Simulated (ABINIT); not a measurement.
Write the native input for ABINIT 10.8.3 (patched build) that does the following.

```yaml
Task: single point
Functional: PBE
Potentials_or_basis: JTH PAW PBE v2.0
Cutoff: 408 eV
k_mesh: 9 × 9 × 9
Occupations: fermi-dirac, width 0.05 eV
Spin: no spin polarisation
Fine-grid_cutoff: 816.342 eV
```

The system is BAs.

```xyz
2
Lattice="2.9570 0.0000 0.0000 0.0000 2.9570 0.0000 0.0000 0.0000 2.9570" Properties=species:S:1:pos:R:3 pbc="T T T"
B     1.4785    1.4785    1.4785
As    0.0000    0.0000    0.0000
```

The cell was built by a generator and needn't be a form met in nature.

One way to write it, as run:

run.abi

```
# Pseudopotentials
pp_dirpath "./"
pseudos "B.GGA_PBE-JTH.xml, As.GGA_PBE-JTH.xml"

# Structure
acell 3*1.0 Angstrom
rprim
     2.9570103300     0.0000000000     0.0000000000
     0.0000000000     2.9570103300     0.0000000000
     0.0000000000     0.0000000000     2.9570103300
ntypat 2
znucl 5 33
natom 2
typat 1 2
xred
     0.5000000000     0.5000000000     0.5000000000
     0.0000000000     0.0000000000     0.0000000000

# Plane-wave basis
ecut 408.170794 eV
pawecutdg 30.0
pawxcdev 0

# k points
kptopt 1
ngkpt 9 9 9
nshiftk 1
shiftk 0.0 0.0 0.0

# Exchange and correlation
ixc 11

# Bands and occupations
nband 13
occopt 3
tsmear 0.05 eV

# SCF cycle
nstep 100
tolvrs 1.0e-9

# Output
iomode 3
prtwf 0
prtden 0
prteig 0
prtebands 0
```

Potentials or basis: JTH PAW PBE v2.0.

Command:

```bash
$ abinit run.abi > log 2>&1
```

It gave:

```json
{
  "Pressure": "-2.0 GPa",
  "Band gap on the k mesh": "none (metal or under the smearing width)",
  "Valence electrons inside the program's atomic spheres": "B 1.43; As 12.52"
}
```

Run time: 7.2 s on 1 thread of Arm Neoverse V1 (shared host), peak memory 0.08 GiB.
